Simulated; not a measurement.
Level of theory: DFT PBE, scalar-relativistic, plane waves, PAW. All cells share a 420 eV cutoff and Γ-centred k meshes spaced at most about 0.3 Å⁻¹ (about 0.25 or finer for metals, 2π included). No spin polarisation.

All energies are static (0 K, no zero-point motion).

Question: Which of these relaxed structures of CaZr2N2 is the lowest in energy?
A.

```
Ca Zr N
1.0
    -1.62902    1.62902    7.44557
     1.62902   -1.62902    7.44557
     1.62902    1.62902   -7.44557
Ca Zr N
1 2 2
Direct
  0.00000 0.00000 0.00000
  0.67712 0.67712 0.00000
  0.32288 0.32288 0.00000
  0.82752 0.82752 0.00000
  0.17248 0.17248 0.00000
```

B.

```
Ca Zr N
1.0
     3.77217    0.00000    0.00000
     0.00000    3.77217    0.00000
     0.00000    0.00000    5.99259
Ca Zr N
1 2 2
Direct
  0.00000 0.00000 0.00000
  0.50000 0.00000 0.50000
  0.00000 0.50000 0.50000
  0.50000 0.50000 0.26619
  0.50000 0.50000 0.73381
```

Answer: A. The other, B, lies 0.87 eV/atom higher. Forms: A I4/mmm; B P4/mmm. Counting N atoms around Ca and Zr (those within 1.25 times the shortest such distance or 1.15 times the sum of covalent radii, 1.27 where that leaves under three; the shortest distance is added where it exceeds 1.18 times the sum of covalent radii): A has Ca 2, Zr 5; B has Ca 8 from 3.1 Å, Zr 4. Both come from invented guesses. The lowest form computed isn't among them: it has space group P6_3mc (No. 186), 15.9 Å³/atom and lies 5 meV/atom below the best shown.

Cells relaxed within their symmetry can be saddle points. Some structure types and database cells were kept out of the candidates from the start, so a known form may be missing.
